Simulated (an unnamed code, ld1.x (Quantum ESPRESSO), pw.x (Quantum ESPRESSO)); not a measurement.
**From atom to crystal: TM potential for boron (B)**

```
Element                 : B (Z = 5)
Generator               : ld1.x (Quantum ESPRESSO) 7.5
Type                    : norm-conserving Troullier–Martins (Kleinman–Bylander form)
Functional              : PBEsol
Relativity              : scalar-relativistic
Frozen core             : [He]
Valence charge          : 3
Reference configuration : 2s2 2p1
Partial waves           : 2s (bound): rc 1.60 bohr; 3d channel at 0.2 Ry: rc 3.15 bohr; 2p (bound): rc 3.15 bohr
Local potential         : the p channel
Core correction         : Bessel-smoothed model core inside 1.15 bohr
```

Crystal test: diamond B in pw.x 7.5, no spin, 11³ k-points, Fermi–Dirac smearing 0.01 Ry, cutoffs 55/220 Ry. The reference is all-electron LAPW (unnamed code) with the same functional, mesh and smearing; V0 and B0 come from Birch–Murnaghan fits to the pressures at five volumes. Errors are pseudo minus all-electron; Δ is the rms difference of the E(V) curves that follow from these fits, minima aligned, over ±6 % about the mean V0. Mesh and smearing are coarse, so the numbers serve the comparison and aren't converged zero-temperature values; the lattice is a test structure that the element need not adopt.

```
V (Å³/atom)  P all-electron (GPa)  P pseudo (GPa)
      7.786                 10.30           -4.24
      7.991                  4.90           -7.61
      8.196                  0.07          -10.48
      8.401                 -4.24          -12.93
      8.606                 -8.09          -15.05
```

All-electron: a0 = 4.033 Å (V0 = 8.20 Å³/atom), B0 = 182.1 GPa.

Pseudopotential: mean pressure error (GPa): -10.65. The pressure does not cross zero within the volumes sampled, so no fit is given. The largest radius (3.15 bohr) exceeds half the bond length (1.65 bohr), so the spheres overlap, which is one possible source of error among others. This is a poor potential for the solid.

**Question.** At the middle volume, how do free energy and pressure move when the wave cutoff is lowered (ecutrho kept at four times it)?

**Answer.**

```csv
cutoff (Ry),shift of F (meV/atom),shift of P (GPa)
25,+19.4,+0.07
33,+16.7,+0.06
44,+6.7,-0.34
```

The run at the middle volume (56 k-points, 7 iterations) took about 8.3 s on one core of a shared host (Neoverse-N1, 64 threads, 124 GiB, load 58).
